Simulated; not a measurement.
NaAlO2 as one 4-atom ordering (R-3m) on the rocksalt lattice, relaxed with r2SCAN, was run under altered settings. All numbers are computed, without spin polarisation but where a row says otherwise.

```yaml
crystal:
  lattice:
    - [1.43263, 0.82713, 5.28048]
    - [-1.43263, 0.82713, 5.28048]
    - [0.00000, -1.65426, 5.28048]
  atoms:
    - { symbol: Na, position: [0.00000, 0.00000, 0.00000] }
    - { symbol: Al, position: [0.50000, 0.50000, 0.50000] }
    - { symbol: O, position: [0.22982, 0.22982, 0.22982] }
    - { symbol: O, position: [0.77018, 0.77018, 0.77018] }
```

The base run's other keys:
```yaml
kpoints:
  mp_grid: { grid: [4, 4, 4] }
hamiltonian:
  xc: hse06
scf:
  occupations: { method: fixed }
  n_extra_bands: 5
```

It takes 12 iterations with 749 plane waves at 420 eV and 13 k points, and leaves a mean stress of -0.16 GPa. The gap over this mesh is 6.869 eV.

Outcomes, with energy and stress as changes against the base:

| setting | outcome | ΔF (meV/atom) | Δ mean stress (GPa) | gap on the mesh (eV) | iterations |
| --- | --- | --- | --- | --- | --- |
| PBE hybrid, exx coeff 0.15, unscreened | converged | – | +2.5 | 6.607 | 11 |
| PBE hybrid, exx coeff -0.2, unscreened | refused | – | – | – | – |
| scf.occupations: fermi_dirac 0.2 | converged | 0.0 | 0.0 | 6.869 | 12 |
| scf.occupations: fermi_dirac 0.05 | converged | 0.0 | 0.0 | 6.869 | 12 |

A dash marks a value that wasn't obtained or can't be compared. Stress is positive in compression.

- PBE hybrid, exx coeff 0.15, unscreened. That is 15 % exact exchange, at all ranges, against HSE06's 25 % screened at 0.208 1/Å. The mean stress moves by +2.5 GPa and the gap on the mesh by -0.262 eV (to 6.607). Totals of different functionals aren't comparable.
- PBE hybrid, exx coeff -0.2, unscreened. The input is refused before any iteration. Error: invalid value for `hamiltonian.xc.exx.coeff`: must be finite and in (0, 1]; got -0.2

Within 1 meV an atom, 0.1 GPa and 0.005 eV of the base stay: scf.occupations: fermi_dirac 0.2; scf.occupations: fermi_dirac 0.05.

The stress of a hybrid is loosely converged in these runs.

The meshes of the hybrids are coarse, so their gaps aren't converged to the digits shown.

Timing: 4 of the runs behind this (inputs of 4 atoms) needed 4.3 to 4.6 s of wall time each, on 4 threads (processor not recorded). Among them: HSE06 single point, 4.6 s. Launch command: `dft run input.yaml --threads 4 --pin off --max-ram 3686MiB --backend cpu --events-out ev --progress --plain --runs-dir out`. The program was a development build.
